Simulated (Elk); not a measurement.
Eigenvalues along a path: a virtual crystal with nuclear charges 27.10, 31.00

```
cell (Å)
  2.8068 0.0000 0.0000
  0.0000 2.8068 0.0000
  0.0000 0.0000 2.8068
atom  nuclear charge  fractional position
  1  27.10  0.0000 0.0000 0.0000
  2  31.00  0.5000 0.5000 0.5000
```

The cell is a prototype at a set volume, not relaxed; it needn't be the stable phase.

All numbers are PBE results (scalar-relativistic) from Elk 11.2.3 (with local patches), with a Γ-centred 12×12×12 k mesh, Fermi–Dirac smearing of 0.054 eV, R·Kmax = 7.5, lmax = 8, sphere radii Z=27.10 2.18, Ga 2.18 bohr, spin-polarised from start moments Co1 up. Methods: all-electron APW+lo with Dirac cores.

This run: nuclear charges 27.1 and 31.

Fractional nuclear charges stand for the mean of neighbouring elements (virtual-crystal approximation).

Other magnetic orders may lie lower. Elk's basis wasn't converged run by run.

Path points, in fractions of the reciprocal vectors: Γ (0.000, 0.000, 0.000), X (0.000, 0.500, 0.000), M (0.500, 0.500, 0.000), R (0.500, 0.500, 0.500). The distance column jumps between branches of the path. Levels in eV from the Fermi level, spin up; bands 4 to 20, counted from the lowest band of the run. The gap is zero.

```
# k(1/Å) point b4 b5 b6 b7 b8 b9 b10 b11 b12 b13 b14 b15 b16 b17 b18 b19 b20
0.000 Γ -15.30 -15.30 -14.87 -14.87 -14.87 -12.76 -3.00 -3.00 -0.91 -0.91 -0.91 5.48 5.48 5.48 11.41 11.41 13.84
0.224 - -15.29 -15.27 -14.88 -14.88 -14.87 -12.55 -3.04 -2.99 -1.05 -1.05 -0.91 4.10 5.84 5.84 11.44 12.30 14.85
0.448 - -15.28 -15.19 -14.91 -14.91 -14.86 -11.95 -3.29 -2.93 -1.37 -1.37 -0.91 1.90 6.82 6.82 11.55 12.95 18.13
0.672 - -15.25 -15.10 -14.95 -14.95 -14.85 -10.95 -4.24 -2.87 -1.71 -1.71 -0.91 0.45 8.25 8.26 11.71 13.47 17.41
0.895 - -15.24 -15.03 -14.98 -14.98 -14.85 -9.60 -5.92 -2.81 -1.95 -1.95 -0.92 -0.02 9.99 9.99 11.89 14.17 14.86
1.119 X -15.23 -15.01 -14.99 -14.99 -14.85 -8.28 -7.41 -2.79 -2.04 -2.04 -0.92 -0.10 11.38 11.38 11.98 13.21 13.21
1.343 - -15.21 -15.02 -14.99 -14.98 -14.86 -8.18 -7.18 -2.73 -2.09 -1.98 -0.97 -0.10 8.90 11.06 11.45 13.20 13.49
1.567 - -15.17 -15.10 -15.00 -14.91 -14.90 -7.85 -6.53 -2.56 -2.27 -1.83 -1.11 -0.13 6.30 8.18 11.67 13.85 14.31
1.791 - -15.19 -15.15 -15.01 -14.95 -14.81 -7.32 -5.53 -2.62 -2.40 -1.65 -1.27 -0.21 4.26 5.70 11.98 14.64 15.59
2.015 - -15.26 -15.13 -15.01 -15.00 -14.72 -6.70 -4.33 -3.13 -2.46 -1.50 -1.40 -0.39 2.98 3.97 12.31 15.57 16.18
2.239 M -15.28 -15.13 -15.01 -15.01 -14.68 -6.37 -3.43 -3.43 -2.85 -1.44 -1.44 -0.49 2.56 3.34 12.46 16.12 16.12
2.502 - -15.25 -15.13 -15.00 -15.00 -14.73 -6.97 -4.07 -3.37 -2.34 -1.49 -1.41 -0.30 2.79 4.46 12.15 15.23 16.47
2.766 - -15.16 -15.15 -14.98 -14.96 -14.86 -8.60 -3.94 -3.25 -2.19 -1.56 -1.32 0.34 2.93 7.55 10.87 13.96 17.46
3.030 - -15.19 -15.05 -15.01 -14.94 -14.92 -10.31 -3.35 -3.14 -2.10 -1.53 -1.18 1.44 3.19 9.01 11.42 13.16 19.04
3.294 - -15.24 -15.16 -14.95 -14.90 -14.89 -11.65 -3.06 -3.02 -1.66 -1.34 -1.05 2.92 3.79 7.26 12.21 15.78 16.34
3.558 - -15.28 -15.26 -14.89 -14.88 -14.87 -12.48 -3.02 -2.99 -1.11 -1.06 -0.95 4.56 4.80 5.97 11.77 12.77 14.98
3.821 Γ -15.30 -15.30 -14.87 -14.87 -14.87 -12.76 -3.00 -3.00 -0.91 -0.91 -0.91 5.48 5.48 5.48 11.41 11.41 13.84
4.098 - -15.27 -15.27 -14.88 -14.88 -14.88 -12.45 -3.00 -3.00 -1.14 -1.01 -1.01 4.94 4.94 5.20 12.48 12.48 14.99
4.375 - -15.19 -15.19 -14.92 -14.92 -14.92 -11.54 -2.99 -2.99 -1.61 -1.32 -1.32 4.01 4.01 4.72 15.02 15.02 17.62
4.652 - -15.07 -15.07 -15.00 -14.98 -14.98 -10.10 -3.01 -3.01 -1.92 -1.68 -1.68 3.32 3.32 4.31 14.02 14.02 14.59
4.929 - -15.10 -15.06 -15.06 -14.93 -14.93 -8.30 -3.36 -3.36 -1.69 -1.66 -1.66 2.99 2.99 3.82 10.93 10.93 11.17
5.206 - -15.16 -15.13 -15.13 -14.80 -14.80 -6.49 -3.93 -3.93 -1.21 -1.21 -0.64 3.00 3.00 3.00 8.32 8.32 8.72
5.483 - -15.19 -15.17 -15.17 -14.70 -14.70 -5.11 -4.38 -4.38 -0.68 -0.68 1.22 2.12 3.39 3.39 6.22 6.22 7.02
5.760 R -15.19 -15.19 -15.19 -14.67 -14.67 -4.55 -4.55 -4.55 -0.45 -0.45 1.18 3.93 3.93 3.93 5.06 5.06 5.06
6.024 - -15.19 -15.18 -15.17 -14.72 -14.69 -5.01 -4.48 -4.37 -0.75 -0.59 1.44 2.07 2.67 4.46 5.17 6.46 7.23
6.288 - -15.19 -15.14 -15.11 -14.84 -14.74 -5.97 -4.47 -3.88 -1.35 -1.11 0.47 0.58 3.49 5.53 5.78 7.38 10.49
6.552 - -15.16 -15.10 -15.02 -14.98 -14.82 -6.93 -5.14 -3.23 -1.95 -1.46 -0.63 0.10 5.30 6.24 7.53 8.30 14.25
6.815 - -15.11 -15.09 -15.05 -14.94 -14.90 -7.68 -6.25 -2.61 -2.41 -1.41 -1.25 -0.06 7.43 7.43 9.58 9.69 17.59
7.079 - -15.20 -15.02 -15.01 -14.98 -14.87 -8.13 -7.10 -2.70 -2.19 -1.88 -1.00 -0.10 9.22 9.77 11.64 11.76 14.78
7.343 X -15.23 -15.01 -14.99 -14.99 -14.85 -8.28 -7.41 -2.79 -2.04 -2.04 -0.92 -0.10 11.38 11.38 11.98 13.21 13.21
8.926 R -15.19 -15.19 -15.19 -14.67 -14.67 -4.55 -4.55 -4.55 -0.45 -0.45 1.18 3.93 3.93 3.93 5.06 5.06 5.06
9.206 - -15.20 -15.17 -15.17 -14.74 -14.67 -4.95 -4.45 -4.45 -0.91 -0.46 1.61 2.22 2.22 3.74 5.66 7.17 7.17
9.486 - -15.24 -15.11 -15.11 -14.90 -14.67 -5.66 -4.15 -4.15 -1.82 -0.47 0.45 0.45 2.20 3.50 7.60 10.14 10.14
9.765 - -15.27 -15.06 -15.04 -15.04 -14.68 -6.18 -3.71 -3.71 -2.57 -0.87 -0.87 -0.49 2.48 3.38 10.49 13.47 13.47
10.045 M -15.28 -15.13 -15.01 -15.01 -14.68 -6.37 -3.43 -3.43 -2.85 -1.44 -1.44 -0.49 2.56 3.34 12.46 16.12 16.12
```

The Elk run behind this (2 atoms in its input) took 3.1 min of wall time on one thread of Arm Neoverse V2. Command: `OMP_NUM_THREADS=1 elk`. The host was shared with other jobs.
